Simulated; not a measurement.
Theory: DFT PBE, scalar-relativistic, plane waves, PAW. All cells share a 420 eV cutoff and Γ-centred k meshes spaced about 0.3 Å⁻¹ or finer (0.25 for metals, 2π included). No spin polarisation.

Structures of Al2Pt, relaxed with PBE:

A.

Space group I4/mcm (No. 140). a = 6.077 Å, b = 6.077 Å, c = 5.342 Å, α = 90.00°, β = 90.00°, γ = 90.00°
```tsv
atom	site	symmetry	x	y	z
Al	8h	m.2m	0.1600	0.6600	0.0000
Pt	4a	422	0.0000	0.0000	0.2500
```

B.

Space group I4/mmm (No. 139). a = 3.413 Å, b = 3.413 Å, c = 7.903 Å, α = 90.00°, β = 90.00°, γ = 90.00°
```json
{"atom": "Al", "site": "4e", "symmetry": "4mm", "x": "0.5000", "y": "0.5000", "z": "0.1624"}
{"atom": "Pt", "site": "2a", "symmetry": "4/mmm", "x": "0.0000", "y": "0.0000", "z": "0.0000"}
```

C.

Space group Fm-3m (No. 225). a = 5.946 Å, b = 5.946 Å, c = 5.946 Å, α = 90.00°, β = 90.00°, γ = 90.00°
| atom | site | symmetry | x | y | z |
| --- | --- | --- | --- | --- | --- |
| Al | 8c | -43m | 0.2500 | 0.7500 | 0.7500 |
| Pt | 4a | m-3m | 0.0000 | 0.0000 | 0.0000 |

With PBE the energies per atom relative to A are: B −29 meV, C −201 meV.

Problem. Does r2SCAN, as single points on these cells at 500 eV, keep the order?

Solution. The order stays C < B < A.

```csv
cell,group,"coarse PBE screen (meV/atom, to 10)","PBE, fine mesh (meV/atom)",r2SCAN at the PBE cell (meV/atom),r2SCAN pressure (GPa),gap PBE (eV),gap r2SCAN (eV)
A,I4/mcm,0,0,0,-3.5,0.00,0.00
B,I4/mmm,-20,-29,-49,-3.5,0.00,0.00
C,Fm-3m,-190,-201,-262,-2.9,0.00,0.00
```

Energies count from A, gaps are read on the mesh, and pressure is positive in compression.

The k mesh leaves some 4 meV/atom of noise in the energy of each metallic cell. These runs have no spin–orbit coupling, which can matter for Pt. With atoms moved at random, C came back. A and B had no clear such test and can be saddle points.

Wall-clock times, where recorded: r2SCAN single point (3 runs, 3 to 6 atoms), 2.3 to 8.4 s each on one thread; PBE cell relaxation (3 runs, 3 to 6 atoms), 3.5 to 15 s each on one thread; PBE phonon run, 18 s on 3 threads. They ran on AMD EPYC 9R45 (Zen 5). Launch command of the longest: `dft run input.yaml --threads 3 --pin off --max-ram 7680MiB --backend cpu --events-out ev --progress --plain --runs-dir out`. Each time covers all that its run computed. The hosts were shared, so the times are rough. The program was a development build.
